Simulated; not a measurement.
Calculated with an electronic-structure code: RhO2, settings compared

Launch command:

```bash
dft run input.yaml --threads 1 --pin off --max-ram 2560MiB --backend cpu --events-out ev --progress --plain --runs-dir out
```

The input file (plane waves):

```yaml
crystal:
  lattice:
    - [4.482243, 0.0, 0.0]
    - [0.0, 4.482243, 0.0]
    - [0.0, 0.0, 3.134575]
  atoms:
    - { symbol: Rh, position: [0.0, 0.0, 0.0] }
    - { symbol: Rh, position: [0.5, 0.5, 0.5] }
    - { symbol: O, position: [0.3077, 0.3077, 0.0] }
    - { symbol: O, position: [0.1923, 0.8077, 0.5] }
    - { symbol: O, position: [0.6923, 0.6923, 0.0] }
    - { symbol: O, position: [0.8077, 0.1923, 0.5] }
  symmetry: { tolerance: 0.0003 }
kpoints:
  mp_grid: { grid: [4, 4, 6], shift: [0, 0, 0] }
magnetization:
  spin_polarized: false
scf:
  occupations: { method: fermi_dirac }
hamiltonian:
  pseudopotentials: { kind: paw }
  xc: pbe
basis:
  ecutwfc: 420
output:
  forces: true
  stress: true
  eigenvalues: true
relax:
  max_steps: 40
  cell: {}
```

Origin of the cell: a known structure type with other elements, at an estimated volume, so it need not be a known compound.

The smearing width isn't typed, so it takes its default of 0.1 eV.

Output of this run (shortened):

```
SCF iter   1: F=—  HF=-15070.485412 eV  Δρ=2.83e-3  dr2=1.21e-3  defer=1
SCF iter   2: F=—  HF=-15070.487612 eV  Δρ=1.04e-3  dr2=2.32e-4  defer=1
SCF iter   3: F=—  HF=-15070.487550 eV  Δρ=2.34e-4  dr2=1.92e-5  defer=1
SCF iter   4: F=—  HF=-15070.487510 eV  Δρ=3.19e-5  dr2=3.63e-7  defer=1
SCF iter   5: F=—  HF=-15070.487510 eV  Δρ=1.48e-5  dr2=1.28e-7  defer=1
SCF iter   6: F=-15070.487510 eV  HF=-15070.487510 eV  Δρ=7.38e-6  dr2=2.35e-8
relax step   1: F+E_penalty+E_count = -15070.487510 eV  Δ(F+E_penalty+E_count) = +0.000e0 eV  max|allowed force component| = 5.055e-3 eV/Å  Δτ_max = 0.0000 Å  P = +2.441 GPa  Ω = 62.975 Å³  ( […]
relax step   2: F+E_penalty+E_count = -15070.499817 eV  Δ(F+E_penalty+E_count) = -1.231e-2 eV  max|allowed force component| = 5.935e-2 eV/Å  Δτ_max = 0.0094 Å  P = +0.501 GPa  Ω = 63.611 Å³ […]
relax step   3: F+E_penalty+E_count = -15070.499874 eV  Δ(F+E_penalty+E_count) = -5.727e-5 eV  max|allowed force component| = 2.087e-2 eV/Å  Δτ_max = 0.0026 Å  P = -0.011 GPa  Ω = 63.745 Å³ […]
relax step   4: F+E_penalty+E_count = -15070.499901 eV  Δ(F+E_penalty+E_count) = -2.760e-5 eV  max|allowed force component| = 1.039e-3 eV/Å  Δτ_max = 0.0010 Å  P = -0.010 GPa  Ω = 63.753 Å³ […]
relax step   5: F+E_penalty+E_count = -15070.505422 eV  Δ(F+E_penalty+E_count) = -5.521e-3 eV  max|allowed force component| = 9.046e-4 eV/Å  Δτ_max = 0.0000 Å  P = +0.125 GPa  Ω = 63.753 Å³  stress off target by 2.03e-1 GPa […]
relax step   6: F+E_penalty+E_count = -15070.505250 eV  Δ(F+E_penalty+E_count) = +1.724e-4 eV  max|allowed force component| = 4.944e-5 eV/Å  Δτ_max = 0.0002 Å  P = +0.008 GPa  Ω = 63.793 Å³ […]
relax step   7: F+E_penalty+E_count = -15070.505447 eV  Δ(F+E_penalty+E_count) = -1.973e-4 eV  max|allowed force component| = 7.991e-5 eV/Å  Δτ_max = 0.0000 Å  P = +0.010 GPa  Ω = 63.793 Å³  stress off target by 1.65e-2 GPa […]
SCF 7 converged in 5 iterations: F = -15070.505447 eV  dr2 = 5.09e-11
basis re-selected at this cell: Δ(F+E_penalty+E_count) = -1.973e-4 eV, ΔP = +0.002 GPa vs the last step (what re-selecting the basis moved, of the pressure what is left beyond the Pulay corre […]
SCF converged after 5 iterations
Free energy (F): -15070.505447 eV
Harris-Foulkes:  -15070.505447 eV  (|F-HF|=3.82e-11)
Internal energy: -15070.378432 eV  (E = F + TS)
E sigma→0 (E₀):  -15070.441940 eV
Entropy (-TS):   -0.127015 eV (-21.169 meV/atom)
Fermi energy:    12.222629 eV
--- Per-component energies (eV) ---
  E_band       = -467.509874
  E_kinetic    = 1834.458866
  E_local      = -5545.173848  (includes V_loc(G=0)·N_el)
  E_nonlocal   = 897.455934
  E_hartree    = 1975.167436
  E_xc         = -733.132213
  E_vxc        = -926.147356  (∫ρ·V_xc dr)
  E_paw        = -7801.999044  (= ΣΔE_a)
  E_vpaw       = -678.449904  (= ΣTr[D̂ρ^β])
  E_aug_tail   = 0.011867  (compensation charges beyond the density's cutoff)
  E_ewald      = -5697.167431
  E_smearing   = -0.127015  (= −TS)
  Σ components = -15070.505447   (vs F -15070.505447, Δ=0.00e0)
--- Forces (eV/Å), atoms counted from 1 ---
  atom   1  Rh    -0.000000     0.000000     0.000000
  atom   2  Rh     0.000000     0.000000     0.000000
  atom   3  O     -0.000080    -0.000080     0.000000
  atom   4  O      0.000080    -0.000080     0.000000
  atom   5  O      0.000080     0.000080     0.000000
  atom   6  O     -0.000080     0.000080     0.000000
  max |Σ_I F_I| component: 4.34e-18 eV/Å
--- Stress (GPa, compression-positive) ---
        0.016460       0.000000       0.000000
        0.000000       0.016460       0.000000
        0.000000       0.000000      -0.002791
  P = ⅓ Tr σ = 0.0100 GPa (0.100 kbar)
--- Relaxed structure (5 steps of the walk, 5 accepted, 2 SCFs on fresh bases) ---
  F+E_penalty+E_count = -15070.505447 eV   max|allowed force component| = 7.991e-5 eV/Å   (the final SCF, on the basis selected at the relaxed cell)
  cell:  # Å, volume = 63.7928 Å³
    - [4.529434, 0.0, 0.0]
    - [0.0, 4.529434, 0.0]
    - [0.0, 0.0, 3.109454]
  atoms:
    - { symbol: Rh, position: [0.0, 0.0, 0.0] }
    - { symbol: Rh, position: [0.5, 0.5, 0.5] }
    - { symbol: O, position: [0.306753, 0.306753, 0.0] }
    - { symbol: O, position: [0.193247, 0.806753, 0.5] }
    - { symbol: O, position: [0.693247, 0.693247, 0.0] }
    - { symbol: O, position: [0.806753, 0.193247, 0.5] }
```

The same input was run again with these changes:

1. `scf.eigensolver.kind` default → davidson; `relax.f_tol` default → 0.1; `relax.max_displacement` default → 0.05
2. `scf.occupations.method` fermi_dirac → methfessel_paxton; `scf.occupations.width` default → 0.3; `magnetization` { spin_polarized: false } → { spin_polarized: true } (starts: ferro); typed moments: Rh1 1, Rh2 2, O3 1, O4 2, O5 2, O6 2
3. `scf.occupations.method` fermi_dirac → cold; `scf.occupations.width` default → 0.001; `accuracy` default → high
4. `scf.algorithm` default → direct_min

```json
{"run": "base", "end": "converged", "SCF iterations": "39", "volume (Å³/atom)": "10.63", "max force component (eV/Å)": "0.000", "gap on mesh (eV)": "none", "moment (μB)": "–", "ΔE(σ→0) (meV/atom)": "0"}
{"run": "1", "end": "converged", "SCF iterations": "42", "volume (Å³/atom)": "10.63", "max force component (eV/Å)": "0.000", "gap on mesh (eV)": "none", "moment (μB)": "–", "ΔE(σ→0) (meV/atom)": "0.00"}
{"run": "2", "end": "converged", "SCF iterations": "82", "volume (Å³/atom)": "10.62", "max force component (eV/Å)": "0.000", "gap on mesh (eV)": "–", "moment (μB)": "0.00", "ΔE(σ→0) (meV/atom)": "0.49"}
{"run": "3", "end": "converged", "SCF iterations": "57", "volume (Å³/atom)": "10.62", "max force component (eV/Å)": "0.000", "gap on mesh (eV)": "none", "moment (μB)": "–", "ΔE(σ→0) (meV/atom)": "0.65"}
{"run": "4", "end": "converged", "SCF iterations": "32", "volume (Å³/atom)": "10.63", "max force component (eV/Å)": "0.000", "gap on mesh (eV)": "none", "moment (μB)": "–", "ΔE(σ→0) (meV/atom)": "0.00"}
```

Energies are compared only where functional, datasets, charge and starting cell are the same.

Caveats of the base run: no moments, though an odd count or open d shells may carry them; the k mesh is coarse if the cell is a metal; the relaxation held the start's symmetry, so the end may be a saddle point.

Run 2: a starting moment was lost; wide smearing.

The base run took 11 s on 1 thread of Intel(R) Xeon(R) 6975P-C (Granite Rapids), on a shared host, peak memory 0.4 GiB, from the program's own first density.
